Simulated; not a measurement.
**CaTiO3: a single-point run**

Aim: a sound single-point run of CaTiO3. The structure is shown as the input types it.

Method: DFT PBE, scalar-relativistic, plane waves, PAW; settings changed (as first typed).

4 further runs of the same task are left out: 4 set aside as unsound or not needed.

## Step 1: Starting point

It takes space group I4/mcm (No. 140, tetragonal). The conventional cell has a = 5.407 Å, b = 5.407 Å, c = 7.825 Å, α = 90.00°, β = 90.00°, γ = 90.00°. Ca (site symmetry -42m) is surrounded by 8 O at 2.44 to 2.70 Å. Ti (site symmetry 4/m) is surrounded by 6 O at 1.96 Å. Around O (site symmetry m2m) lie 2 Ti at 1.96 Å and 2 Ca at 2.44 Å. O (site symmetry 422) is surrounded by 2 Ti at 1.96 Å and 4 Ca at 2.70 Å.

The input asks for a charge of +4 e on the cell.

As a file:

```xyz
20
Lattice="0.0000 5.4073 0.0000 5.4073 0.0000 0.0000 0.0000 0.0000 -7.8253" Properties=species:S:1:pos:R:3 pbc="T T T"
Ca    2.7037    0.0000   -5.8690
Ca    0.0000    2.7037   -1.9563
Ca    0.0000    2.7037   -5.8690
Ca    2.7037    0.0000   -1.9563
Ti    0.0000    0.0000   -3.9127
Ti    2.7037    2.7037    0.0000
Ti    0.0000    0.0000    0.0000
Ti    2.7037    2.7037   -3.9127
O     4.3739    1.6702   -3.9127
O     1.6702    4.3739    0.0000
O     1.0335    1.6702   -7.8253
O     3.7371    4.3739   -3.9127
O     1.6702    1.0335   -3.9127
O     4.3739    3.7371    0.0000
O     3.7371    1.0335    0.0000
O     1.0335    3.7371   -3.9127
O     0.0000    0.0000   -1.9563
O     2.7037    2.7037   -5.8690
O     0.0000    0.0000   -5.8690
O     2.7037    2.7037   -1.9563
```

## Step 2: Input and run

Contents of input.yaml:

```yaml
crystal:
  lattice:
    - [0.0, 5.4073222153, 0.0]
    - [5.4073222153, 0.0, 0.0]
    - [0.0, 0.0, -7.8253407294]
  atoms:
    - { symbol: Ca, position: [0.0, 0.5, 0.75] }
    - { symbol: Ca, position: [0.5, 0.0, 0.25] }
    - { symbol: Ca, position: [0.5, 0.0, 0.75] }
    - { symbol: Ca, position: [0.0, 0.5, 0.25] }
    - { symbol: Ti, position: [0.0, 0.0, 0.5] }
    - { symbol: Ti, position: [0.5, 0.5, 0.0] }
    - { symbol: Ti, position: [0.0, 0.0, 0.0] }
    - { symbol: Ti, position: [0.5, 0.5, 0.5] }
    - { symbol: O, position: [0.3088770978, 0.8088770978, 0.5] }
    - { symbol: O, position: [0.8088770978, 0.3088770978, 0.0] }
    - { symbol: O, position: [0.3088770978, 0.1911229022, 1.0] }
    - { symbol: O, position: [0.8088770978, 0.6911229022, 0.5] }
    - { symbol: O, position: [0.1911229022, 0.3088770978, 0.5] }
    - { symbol: O, position: [0.6911229022, 0.8088770978, 0.0] }
    - { symbol: O, position: [0.1911229022, 0.6911229022, 0.0] }
    - { symbol: O, position: [0.6911229022, 0.1911229022, 0.5] }
    - { symbol: O, position: [0.0, 0.0, 0.25] }
    - { symbol: O, position: [0.5, 0.5, 0.75] }
    - { symbol: O, position: [0.0, 0.0, 0.75] }
    - { symbol: O, position: [0.5, 0.5, 0.25] }
basis:
  ecutwfc: 420
  xc_grid: 2
kpoints:
  mp_grid: { grid: [2, 2, 2], shift: [0.5, 0.5, 0.5] }
hamiltonian:
  xc: pbe
scf:
  occupations: { method: gaussian, width: 0.02 }
  max_iter: 75
output:
  forces: true
  eigenvalues: true
  stress: true
total_charge: 4
```

Launch:

```console
dft run input.yaml --threads 8 --pin off --max-ram 14336MiB --backend cpu --events-out ev --progress --plain --runs-dir out
```

Q: Will this input give a usable result? If not, why, and what should change?

The program finished normally. It gives a pressure of 19 GPa, which is large; a structure far from rest gives such values too, whatever the setting.

In the input, total_charge is 4. The typed charge changes the electron count, so this is no longer the system that was meant.

The test: delete total_charge (the default then holds).

Timing: of two timed runs behind this (inputs of 20 atoms), the shorter took 0.53 s of wall time and the longer 0.73 s, on 8 threads of Arm Neoverse V1. Of these: PBE single point, 0.53 s. The hosts were shared, and the program was a development build.
